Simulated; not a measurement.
All numbers below come from DFT PBE, scalar-relativistic, plane waves, PAW. All cells share a 420 eV cutoff and Γ-centred k meshes spaced about 0.3 Å⁻¹ or finer (0.25 for metals, 2π included). No spin polarisation.

Temperature and zero-point effects are left out.

Compare these two cells of Ta3GeMo, each relaxed at this level.

A.

```
Ta Ge Mo
1.0
     3.37165    0.00000    0.00000
     0.00000    3.37165    0.00000
     0.00000    0.00000   14.99460
Ta Ge Mo
6 2 2
Direct
  0.50000 0.50000 0.50000
  0.50000 0.50000 0.70210
  0.50000 0.50000 0.29790
  0.00000 0.00000 0.00000
  0.50000 0.50000 0.89451
  0.50000 0.50000 0.10549
  0.00000 0.00000 0.19898
  0.00000 0.00000 0.80102
  0.00000 0.00000 0.39395
  0.00000 0.00000 0.60605
```

B.

```
Ta Ge Mo
1.0
     2.30803    1.33254    4.64767
    -2.30803    1.33254    4.64767
     0.00000   -2.66509    4.64767
Ta Ge Mo
3 1 1
Direct
  0.20049 0.20049 0.20049
  0.60326 0.60326 0.60326
  0.40313 0.40313 0.40313
  0.99606 0.99606 0.99606
  0.79707 0.79707 0.79707
```

Question: Which would you expect to be lower, and how large is the difference?

Answer: A is lower, by 157 meV/atom. A has space group P4/mmm (No. 123), 17.0 Å³/atom and no gap on its mesh; B has space group R3m (No. 160), 17.2 Å³/atom and no gap. Counting Mo or Ta atoms around Ge (for each partner element, those within 1.25 times its shortest distance or 1.15 times the sum of covalent radii, where it is the nearest in units of that sum or under 1.3), A has Ge 10 and B has Ge 14. Both come from trial cells of a structure search.

Spin–orbit coupling, which can matter for Ta, is left out. Trial moments fell under 0.15 μB along the way in P4/mmm and R3m; another start might hold them. With atoms moved at random, A came back. B had no clear such test and can be a saddle point.

Wall-clock times, where recorded: PBE single point (2 runs, 5 to 10 atoms), 30 to 39 s each on one thread; PBE cell relaxation (2 runs, 5 to 10 atoms), 2.7 to 5.5 min each on one thread; PBE phonon run, 28 min on 3 threads. They ran on Intel Xeon at 2.7 GHz. Launch command of the longest: `dft run input.yaml --threads 3 --pin off --max-ram 7680MiB --backend cpu --events-out ev --progress --plain --runs-dir out`. This isn't a like-for-like benchmark. The hosts were shared, so the times are rough. The program was a development build.
